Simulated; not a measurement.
# SnO2 at a changed volume: O-17 NMR of the central transition

Cell: a refined structure from the COD, relaxed with PBE at fixed cell and then changed (volume scaled by 1.06, ions relaxed).

Space group P4_2/mnm (No. 136); a = 4.8309, c = 3.2490 Å.

```csv
site,Wyckoff,site symmetry,x,y,z
Sn,2a,m.mm,0.0000,0.0000,0.0000
O,4f,m.2m,0.3067,0.3067,0.0000
```

One atom of each set is listed.

All values are calculated (DFT, PBE, plane waves and PAW, scalar-relativistic, 420 eV cutoff, Γ-centred 7×7×9 k-points, Fermi–Dirac smearing 0.02 eV), not measured.

O-17 has I = 5/2 and Q = -25.58 mb (Pyykkö 2018); at 28.2 T its Larmor frequency is ν₀ = 162.8 MHz. Only the quadrupole interaction is simulated: positions count from each site's isotropic chemical shift, and J coupling is left out, as are shift anisotropy and dipolar coupling, which fast spinning averages.

(1) Simulate the second-order pattern (fast magic-angle spinning, Gaussian broadening 0.08 kHz) of site O (3 Sn at 2.09–2.10 Å).

Results:

(1) The calculation gives C_Q = 6.99 MHz and η = 0.13, so ν_Q = 1.05 MHz and the centre of gravity lies at -11.1 ppm (-1.81 kHz).

| offset (kHz) | height |
| --- | --- |
| -4.722 | 0 |
| -4.607 | 0 |
| -4.492 | 4 |
| -4.377 | 6 |
| -4.262 | 6 |
| -4.146 | 6 |
| -4.031 | 6 |
| -3.916 | 6 |
| -3.801 | 6 |
| -3.686 | 6 |
| -3.571 | 7 |
| -3.455 | 7 |
| -3.340 | 7 |
| -3.225 | 7 |
| -3.110 | 7 |
| -2.995 | 21 |
| -2.880 | 50 |
| -2.764 | 71 |
| -2.649 | 80 |
| -2.534 | 58 |
| -2.419 | 50 |
| -2.304 | 46 |
| -2.189 | 44 |
| -2.073 | 42 |
| -1.958 | 42 |
| -1.843 | 41 |
| -1.728 | 42 |
| -1.613 | 42 |
| -1.498 | 44 |
| -1.382 | 46 |
| -1.267 | 48 |
| -1.152 | 53 |
| -1.037 | 60 |
| -0.922 | 76 |
| -0.807 | 100 |
| -0.691 | 75 |
| -0.576 | 60 |
| -0.461 | 16 |
| -0.346 | 0 |
| -0.231 | 0 |

At O V_zz stands upright on the plane through its three neighbours (within 1°).

Without spin–orbit coupling (the program notes it for Sn) the gradients can shift by some per cent, and by up to a factor of two, as the program warns.

The relaxation (3 steps) took 16 s of wall time (14 s of CPU time) and 0.48 GiB at its peak, on 1 thread of Intel Xeon 6975P-C (Granite Rapids) (x86_64; 16 cores open to the job, memory cap 3.0 GiB, no GPU), a shared host with a load of 2.2 a core.
